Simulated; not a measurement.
## Ti-49 nuclear quadrupole resonance in Ti6O

Cell: a COD entry whose atoms were relaxed with PBE, the cell held.

Space group P-31c (No. 163); a = 5.1400, c = 9.4800 Å, γ = 120.00°.

```
site  Wyckoff  site symmetry       x       y       z
  Ti      12i              1  0.6681  0.0045  0.1193
   O       2d            3.2  0.3333  0.6667  0.7500
```

One atom of each set is listed.

Level of theory: DFT, r2SCAN, plane waves and PAW (field gradients read without the response of the frozen cores, which leaves them typically 4 to 6 % off), scalar-relativistic, 500 eV cutoff, Γ-centred 8×8×4 k-points, Fermi–Dirac smearing 0.05 eV.

Ti-49: I = 7/2, Q = 247.0 mb (year-2017 value). Static lattice, zero field.

(1) At which frequencies do the Ti-49 NQR lines lie?

(2) And for ⁴⁷Ti (I = 5/2, Q = 302.0 mb) on Ti?

Answers

(1) For I = 7/2 and η = 0 the lines are |C_Q|/14 times 1, 2 and 3; η shifts the lowest up most. At large η the states mix, and weaker lines appear at sums of the main ones; lines under 5 % of the strongest are left out.

```csv
site,atoms,V_zz (10²¹ V/m²),C_Q (MHz),η,line frequencies (MHz)
Ti,12,-2.28,-13.6,0.41,"1.44, 1.82, 2.86, 3.27"
```

(2) C_Q scales with Q to -16.6 MHz, with lines at 2.92, 4.84 MHz.

The run finds no gap above 0.1 eV (a metal, or nearly one), so the gradients can move by 10 % or more with the k-mesh. Semilocal functionals can leave a metal where correlation in the d or f shell opens a gap in the real compound, and that would change the values at and beside Ti.

The run behind this (14 atoms in its input) took 28 s on one thread of AMD EPYC 9R45 (Zen 5), with a peak memory of 1.3 GiB. Launch command: `dft run input.yaml --threads 1 --pin off --max-ram 3072MiB --backend cpu --events-out ev --progress --plain --runs-dir out`. The host was shared with other jobs. The program was a development build.
